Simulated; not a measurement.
input.yaml

```yaml
crystal:
  lattice:
    - [0.0, 1.7109345405, 1.7109345405]
    - [1.7109345405, 0.0, 1.7109345405]
    - [1.7109345405, 1.7109345405, 0.0]
  atoms:
    - { symbol: Fe, position: [0.0, 0.0, 0.0] }
hamiltonian:
  xc: revpbe
  pseudopotentials:
    kind: paw
    paw:
      Fe: "pseudopotentials/Fe.paw"
basis:
  ecutwfc: 420
  fft_grid_basis: typed
kpoints:
  mp_grid: { grid: [17, 17, 17], shift: [0, 0, 0] }
magnetization:
  spin_polarized: false
scf:
  occupations: { method: fermi_dirac, width: 0.1 }
  lower_state_search: "off"
output:
  stress: true
```

and its output:

```
Engine: dft, x86_64-unknown-linux-gnu
Pseudopotentials: kind: paw
Pseudopotential: Fe, paw, valence charge 16, recommended cutoff 420 eV (normal) 
Functional definition: revPBE
  parameter kappa = 1.245
  parameter beta = 0.06672455060314922
  exchange = pbe_x(kappa = kappa, mu = beta*pi^2/3)
  correlation = pbe_c(beta = beta)
Crystal: 1 atoms, lattice volume = 10.017 Å³
Basis set: ecut = 420 eV, 181 PW (Γ)
Bands: 12, of which v1, the nominal top of the filled ones, is band 8 counted from 1 (7 counted from 0)
Symmetry: 48 space group operations
Space group: Fm-3m (ITA 225), of the structure as read, at distance tolerance 2.2e-5 Å
k-points: 165 of 4913
Non-local potential: Fe, projectors of the file, l = 0: 3, l = 1: 2, l = 2: 3, l = 3: 1
PAW form: soft (Blöchl's): semilocal exchange-correlation on the pseudo side does not see the compensation charge
PAW frozen core: Fe, regenerated for the run's functional, and the local potential with it (the file was generated under x = pbe(κ = 0.804, μ = 0.2195149727645171), c = pbe(β = 0.06672455060314922))
PAW one-centre angular grid: Fe, 590 points (default); XC on 64 Gauss nodes
Initial density: superposition of atomic densities (neutral atoms: chi_scale 0, normalization atom), corrected by the library's trained network
Initial wavefunctions: pseudopotential atomic-orbital guess
Functional: x = revpbe(κ = 1.245, μ = 0.2195149727645171), c = pbe(β = 0.06672455060314922)
SCF iter   1: F=—  HF=-4483.695094 eV  |F-HF|=—  |Δ(HF+E_count)|=         —  Δρ=3.53e-3  dr2=3.77e-4  ethr=1.77e-3  ⟨swp⟩=4.9  Hψ=10421  notcnv=0
SCF iter   2: F=—  HF=-4483.694890 eV  |F-HF|=—  |Δ(HF+E_count)|=   2.04e-4  Δρ=1.71e-3  dr2=6.91e-5  ethr=2.36e-6  ⟨swp⟩=1.9  Hψ=3998  notcnv=0
SCF iter   3: F=—  HF=-4483.694873 eV  |F-HF|=—  |Δ(HF+E_count)|=   1.76e-5  Δρ=2.55e-4  dr2=3.62e-6  ethr=4.32e-7  ⟨swp⟩=2.3  Hψ=3350  notcnv=0
iter 4 did not close the SCF: its close was put off for the readings that it lacked (scf_convergence_deferred on its scf_iter line)
SCF iter   4: F=-4483.694872 eV  HF=-4483.694872 eV  |F-HF|=8.05e-9  |Δ(HF+E_count)|=   2.49e-7  Δρ=1.15e-5  dr2=1.77e-9  ethr=2.26e-8  ⟨swp⟩=2.4  Hψ=2558  notcnv=0
iter 5 did not close the SCF: its close was put off for the readings that it lacked (scf_convergence_deferred on its scf_iter line)
SCF iter   5: F=-4483.694872 eV  HF=-4483.694872 eV  |F-HF|=4.68e-10  |Δ(HF+E_count)|=  3.76e-10  Δρ=3.95e-6  dr2=5.94e-10  ethr=1.10e-11  ⟨swp⟩=2.2  Hψ=3513  notcnv=0
SCF iter   6: F=-4483.694872 eV  HF=-4483.694872 eV  |F-HF|=1.82e-12  |Δ(HF+E_count)|=  1.35e-10  Δρ=3.84e-7  dr2=3.17e-12  ethr=3.71e-12  ⟨swp⟩=1.4  Hψ=6095  notcnv=0
SCF 1 converged in 6 iterations: F = -4483.694872 eV  dr2 = 3.17e-12
SCF converged after 6 iterations
Free energy (F): -4483.694872 eV
Harris-Foulkes:  -4483.694872 eV  (|F-HF|=1.82e-12)
Internal energy: -4483.637728 eV  (E = F + TS)
E sigma→0 (E₀):  -4483.666300 eV
Entropy (-TS):   -0.057144 eV (-57.144 meV/atom)
Fermi energy:    21.567824 eV
--- Per-component energies (eV) ---
  E_band       = -168.812090
  E_kinetic    = 355.799467
  E_local      = -1903.104617  (includes V_loc(G=0)·N_el)
  E_nonlocal   = 212.698269
  E_hartree    = 807.329642
  E_xc         = -119.791245
  E_vxc        = -154.275247  (∫ρ·V_xc dr)
  E_paw        = -1366.947416  (= ΣΔE_a)
  E_vpaw       = -294.590637  (= ΣTr[D̂ρ^β])
  E_aug_tail   = 0.001337  (compensation charges beyond the density's cutoff)
  E_ewald      = -2469.588847
  E_core_change = -0.034316  (= ΣΔE_core)
  E_smearing   = -0.057144  (= −TS)
  E_closure    = 0.000000  (closes the sum)
  Σ components = -4483.694872   (vs F -4483.694872, Δ=0.00e0)
--- Stress (GPa, compression-positive) ---
       12.232465       0.000000       0.000000
        0.000000      12.232465       0.000000
        0.000000      -0.000000      12.232465
  P = ⅓ Tr σ = 12.2325 GPa (122.325 kbar)
```

Time and hardware: the revPBE equation of state behind this took 0.83 s of wall time on 2 threads (processor not recorded). The program was a development build.
